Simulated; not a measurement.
Structure: ZnF2 (fluorite), at its r2SCAN minimum. It is cubic, Fm-3m (No. 225); a = 4.985 Å in the conventional setting, 10.33 Å³ an atom. Around Zn lie 8 F at 2.16 Å; around F lie 4 Zn at 2.16 Å.

```yaml
crystal:
  lattice:
    - [0.00000, 2.49265, 2.49265]
    - [2.49265, 0.00000, 2.49265]
    - [2.49265, 2.49265, 0.00000]
  atoms:
    - { symbol: Zn, position: [0.00000, 0.00000, 0.00000] }
    - { symbol: F, position: [0.25000, 0.25000, 0.25000] }
    - { symbol: F, position: [0.75000, 0.75000, 0.75000] }
```

3 runs of a plane-wave code on this cell differ in the functional (and in the settings that go with it). Levels are in eV from each run's valence top; v1 is the last filled band, c1 the first empty one.

Run A, mean stress +3.5 GPa (compression positive):
```
point     v4     v3     v2     v1     c1     c2
    Γ  -1.88  -1.06  -1.06  -1.06  16.60  26.19
    X  -4.31  -0.26  -0.15  -0.15  22.13  24.03
    U  -3.76  -1.09  -0.49  -0.23  22.49  24.59
    L  -2.51  -2.51  -1.34  -1.34  21.83  22.80
    W  -2.28  -2.28  -0.42   0.00  22.79  24.55
```

Run B, mean stress +2.0 GPa (compression positive):
```
point     v4     v3     v2     v1     c1     c2
    Γ  -1.11  -1.08  -1.08  -1.08   6.65  16.05
    X  -3.38  -0.39  -0.13  -0.13  11.57  13.81
    U  -2.87  -1.11  -0.35  -0.31  11.75  15.08
    L  -2.42  -2.42  -0.83  -0.83  11.17  13.35
    W  -1.99  -1.99  -0.53   0.00  11.91  15.48
```

Run C, mean stress +7.3 GPa (compression positive):
```
point     v4     v3     v2     v1    c1     c2
    Γ  -1.19  -0.71  -0.71  -0.71  3.56  12.78
    X  -2.65  -0.48  -0.11  -0.11  8.15  10.56
    U  -2.27  -1.12  -0.35  -0.28  8.30  11.77
    L  -2.41  -2.41  -0.58  -0.58  7.77  10.25
    W  -1.74  -1.74  -0.61   0.00  8.42  12.47
```

**Question.** Match the runs to PBE, PBE0, Hartree-Fock.

**Answer.** A is Hartree-Fock, B is PBE0, C is PBE. In order of the gap: PBE 3.56, PBE0 6.65, Hartree-Fock 16.60 eV.

These are computed values for a spin-unpolarised cell that may be hypothetical; none is a measurement.

The program warns that its thresholds are loose for a hybrid's stress.

The meshes of the hybrids are coarse, so their gaps aren't converged to the digits shown.

Cost: 5 timed runs behind this (inputs of 3 atoms) took 0.85 to 35 s of wall time each (median 9.6 s), on 2 threads of Arm Neoverse V2. For example: PBE band structure, 0.85 s; r2SCAN relaxation, 5.9 s; PBE relaxation, 9.6 s; PBE0 single point, 32 s. Launch command: `dft run input.yaml --threads 2 --pin off --max-ram 2211MiB --backend cpu --events-out ev --progress --plain --runs-dir out`. Each time covers all that its run computed. The hosts were shared with other jobs. The program was a development build.
